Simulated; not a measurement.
The calculation used DFT PBE, scalar-relativistic, plane waves, PAW. Settings: cutoff 420 eV, Γ-centred meshes spaced at most about 0.3 Å⁻¹, and about 0.25 Å⁻¹ or finer for metals (2π included), Gaussian smearing. No spin polarisation.

All energies are static (0 K, no zero-point motion).

Two relaxed structures of Si4Cl:

A.

```xyz
5
Lattice="3.7479 -4.8907 0.0000 3.7479 4.8907 0.0000 0.0000 0.0000 3.3119" Properties=species:S:1:pos:R:3 pbc="T T T"
Si    2.4053    0.0000    0.0000
Si    3.7479    1.3301    1.6559
Si    3.7479   -1.3301    1.6559
Si    5.0905    0.0000    0.0000
Cl    0.0000    0.0000    0.0000
```

B.

```xyz
10
Lattice="5.7702 0.0000 0.0000 1.6016 5.7091 0.0000 1.2008 1.3746 7.2029" Properties=species:S:1:pos:R:3 pbc="T T T"
Si    5.4355    3.2920    2.2717
Si    1.3814    2.4592    5.8622
Si    3.1371    3.7917    4.9312
Si    7.1912    4.6245    1.3407
Si    5.3354    3.2013    4.5737
Si    3.2372    3.8825    2.6292
Si    2.6343    5.8044    6.1626
Si    5.9383    1.2793    1.0404
Cl    6.2492    5.8590    5.8520
Cl    2.3234    1.2248    1.3509
```

Task: Which is lower in energy, and by how much?

Result: B is lower, by 0.35 eV/atom. A has space group Cmmm (No. 65), 24.3 Å³/atom and no gap on its mesh; B has space group P-1 (No. 2), 23.7 Å³/atom and no gap. Counting Si atoms around Cl (those within 1.25 times the shortest such distance or 1.15 times the sum of covalent radii), A has Cl 2 and B has Cl 1. A holds Si–Si chains (shortest 2.51 Å); B holds Si–Si bonds in all directions (shortest 2.30 Å). Even the lower one lies +0.07 eV/atom against the reference forms of the elements (uncorrected), a margin that errors in the energy of the gaseous reference can exceed. In A, Si on a site of symmetry 2mm has 1 Cl at 2.41 Å, 4 Si at 2.51 Å and 1 Si at 2.69 Å; Si on a site of symmetry m2m is surrounded by 5 Si at 2.51–2.66 Å; Cl has 2 Si at 2.41 Å. In B, Si on its first site has 4 Si at 2.30–2.41 Å; Si on its second site is surrounded by 4 Si at 2.35–2.41 Å; around Cl lies 1 Si at 2.18 Å; 2 more sites not described. Origin: A, invented; B, invented, then shaken at random and relaxed again.

Weakly bound directions are ill-defined at this level, which has no dispersion term (Cmmm), and this can change margins and order among such cells. Cells relaxed within their symmetry can be saddle points.

B is favoured by 0.35 eV/atom, most likely because it keeps much of silicon's directional sp³ bonding. Its Si–Si contacts of 2.30–2.41 Å bracket the bond length in diamond-type silicon, whereas those in A start at 2.51 Å and share too few electrons among too many neighbours. Chlorine, which normally forms one short bond to silicon, is a stretched bridge in A; in B it is terminal, though at 2.18 Å still longer than a usual Si–Cl bond.

The missing gaps probably differ in origin. A has an odd number of electrons per primitive cell, so without spin polarisation it cannot be a band insulator. B has an even number, but its coordinates show one silicon site with only three short bonds and a much longer contact to its inversion partner. This suggests weakly paired dangling bonds with states near the Fermi level, not a saturated network. Neither structure is shown to resist disproportionation into silicon and the very stable SiCl₄, the natural competitor at this composition.
